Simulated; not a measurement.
Computed with DFT PBE, scalar-relativistic, plane waves, PAW. All cells share a 420 eV cutoff and Γ-centred k meshes spaced at most about 0.3 Å⁻¹ (about 0.25 or finer for metals, 2π included). No spin polarisation.

Each guess is relaxed in cell and atoms at zero pressure, on a coarse mesh first where it starts far from rest and then on a converged one. The steps can't lower the symmetry of the start, but it can rise. Energies are static (0 K, no zero-point motion).

Two unrelaxed guesses for LaTa3O:

A.

```
La Ta O
1.0
     6.07600    0.00000    0.00000
    -3.03800    5.26197    0.00000
     0.00000    0.00000    5.07121
La Ta O
2 6 2
Cartesian
  0.0000 3.5080 3.8034
  3.0380 1.7540 1.2678
  0.0000 1.6577 1.2678
  4.6404 0.8289 3.8034
  1.6024 4.4331 1.2678
  3.0380 3.6042 3.8034
  -1.6024 4.4331 1.2678
  1.4356 0.8289 3.8034
  0.0000 0.0000 0.0000
  0.0000 0.0000 2.5356
```

B.

```
La Ta O
1.0
     4.27385    0.00000    0.00000
     0.00000    4.27385    0.00000
     0.00000    0.00000    4.27468
La Ta O
1 3 1
Direct
  0.50000 0.50000 0.99642
  0.00000 0.50000 0.49889
  0.50000 0.00000 0.49889
  0.00000 0.00000 0.99794
  0.00000 0.00000 0.49788
```

Question: Do they relax into the same structure? If not, which is lower?

Answer: No. B ends lower, by 59 meV/atom. A: P6_3/mmc at 16.2 Å³/atom → P6_3/mmc at 19.2 Å³/atom; B: P4mm at 15.6 Å³/atom → Pm-3m (antiperovskite type) at 18.1 Å³/atom. Counting La or Ta atoms around O (for each partner element, those within 1.25 times its shortest distance or 1.15 times the sum of covalent radii, where it is the nearest in units of that sum or under 1.3), the end of A and the end of B both have O 6. End of A. Conventional cell: a = 6.666 Å, c = 4.982 Å. La is surrounded by 12 Ta at 3.23–3.34 Å; Ta has 2 O at 2.19 Å, 6 Ta at 3.07–3.11 Å, 4 La at 3.23–3.34 Å and 2 Ta at 3.55 Å; O has 6 Ta at 2.19 Å and 2 O at 2.49 Å. End of B. Conventional cell: a = 4.487 Å. La has 12 Ta at 3.17 Å, 8 O at 3.89 Å and 6 La at 4.49 Å; Ta is surrounded by 2 O at 2.24 Å, 4 La at 3.17 Å and 8 Ta at 3.17 Å; around O lie 6 Ta at 2.24 Å.

Ends held by symmetry can be saddle points. Spin–orbit coupling, which can matter for Ta, is left out.
